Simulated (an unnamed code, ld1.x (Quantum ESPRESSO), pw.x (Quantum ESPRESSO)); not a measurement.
# C (Z = 6): does the TM potential hold in the solid?

- Element: C
- Generator: ld1.x (Quantum ESPRESSO) 7.5
- Type: norm-conserving Troullier–Martins (Kleinman–Bylander form)
- Functional: LDA (PW92)
- Relativity: scalar-relativistic
- Frozen core: [He]
- Valence charge: 4
- Reference configuration: 2s2 2p2
- Partial waves: 2s (bound): rc 1.30 bohr; 2p (bound): rc 2.25 bohr; 3d channel at 0.25 Ry: rc 2.20 bohr
- Local potential: all-electron potential smoothed inside 1.05 bohr (lloc = -1)
- Core correction: Bessel-smoothed model core inside 0.95 bohr

Crystal test: bcc C in pw.x 7.5, no spin, 18³ k-points, Fermi–Dirac smearing 0.01 Ry, cutoffs 100/400 Ry. The reference is all-electron LAPW (unnamed code) with the same functional, mesh and smearing; V0 and B0 come from Birch–Murnaghan fits to the pressures at five volumes. Errors are pseudo minus all-electron; Δ is the rms difference of the E(V) curves that follow from these fits, minima aligned, over ±6 % about the mean V0. Mesh and smearing are coarse, so the numbers serve the comparison and aren't converged zero-temperature values; the lattice is a test structure that the element need not adopt.

All-electron: a0 = 2.329 Å (V0 = 6.32 Å³/atom), B0 = 221.9 GPa.

Task: How far does the potential miss the all-electron equation of state?

Result: mean pressure error (GPa): +0.73; a0 (Å): 2.332; a0 error (%): +0.14; B0 error (%): -3.9; Δ (meV/atom): 1.2. The largest radius (2.25 bohr) exceeds half the bond length (1.89 bohr), so the spheres overlap, which is one possible source of error among others.

| V (Å³/atom) | P all-electron (GPa) | P pseudo (GPa) |
| --- | --- | --- |
| 5.884 | 18.18 | 18.57 |
| 6.039 | 10.98 | 11.58 |
| 6.194 | 4.60 | 5.37 |
| 6.349 | -1.05 | -0.14 |
| 6.504 | -6.05 | -5.04 |

Task: At the middle volume, how do free energy and pressure move when the wave cutoff is lowered (ecutrho kept at four times it)?

Result:

| cutoff (Ry) | shift of F (meV/atom) | shift of P (GPa) |
| --- | --- | --- |
| 45 | +40.3 | -0.32 |
| 60 | +26.7 | -1.57 |
| 80 | +4.1 | -0.78 |

The run at the middle volume (195 k-points, 5 iterations) took about 9.6 s on one core of a shared host (Neoverse-V1, 32 threads, 247 GiB, load 25).
